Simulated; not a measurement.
Relaxed sheet of LaTeBr:

```xyz
3
Lattice="4.3268 0.0000 0.0000 -2.1634 3.7471 0.0000 0.0000 0.0000 32.0000" Properties=species:S:1:pos:R:3 pbc="T T F"
La    0.0000    0.0000   16.0369
Te    0.0000    2.4981   17.8818
Br    0.0000    2.4981   14.0813
```

All numbers below come from DFT PBE+D3(BJ), scalar-relativistic, plane waves, PAW. Plane waves to 420 eV, a k mesh through Γ of 9×9×1 on the computed 3-atom cell and Gaussian smearing (0.02 eV); no spin polarisation. No periodic images along c.

Atoms relax at each strain; gaps are the least on the k mesh and, where one was run, the band path; stress is positive in compression. Unstrained, the thickness is 3.800 Å; its gap was read on the k mesh alone and doesn't compare with the rows, so it is left out.

Under biaxial strain:

```csv
strain (%),ΔE (meV/cell),σxx (N/m),σyy (N/m),gap,thickness (Å)
-4,72.9,1.94,1.94,1.48 eV,3.919
-2,17.4,0.90,0.90,1.66 eV,3.860
+2,17.5,-0.83,-0.83,1.91 eV,3.747
+4,67.3,-1.55,-1.55,1.91 eV,3.698
+7,?,?,?,?,?
```

(1) Fill in the missing row.

Spin-orbit coupling is left out, which matters for the bands of heavy elements. Empty f levels come out too low without a Hubbard U and can form the conduction band's edge or flat bands above it. The sheet is a generated trial structure of the 1H type, which may not exist.

Results:

(1) ΔE (meV/cell): 197.0, σxx (N/m): -2.47, σyy (N/m): -2.47, gap: 1.84 eV, thickness (Å): 3.633.

The stresses at ±2 % give slopes of 43 (xx) and 43 N/m (yy), which are C11 + C12 and C22 + C12 of the sheet. The energy agrees: (ΔE₊ + ΔE₋)/(ε²·A) with A = 16.21 Å² is 86 N/m, against their sum of 86 N/m.

Wall time of the runs with 3 atoms in the input, where recorded: PBE+D3(BJ) cell relaxation, 17 s; PBE+D3(BJ) relaxation (5 runs), 30 to 36 s each. They ran on 2 threads of Arm Neoverse V2. Launch command: `dft run input.yaml --threads 2 --pin off --max-ram 5632MiB --backend cpu --events-out ev --progress --plain --runs-dir out`. Each time covers all that its run computed. The hosts were shared, so the times are rough. The program was a development build.
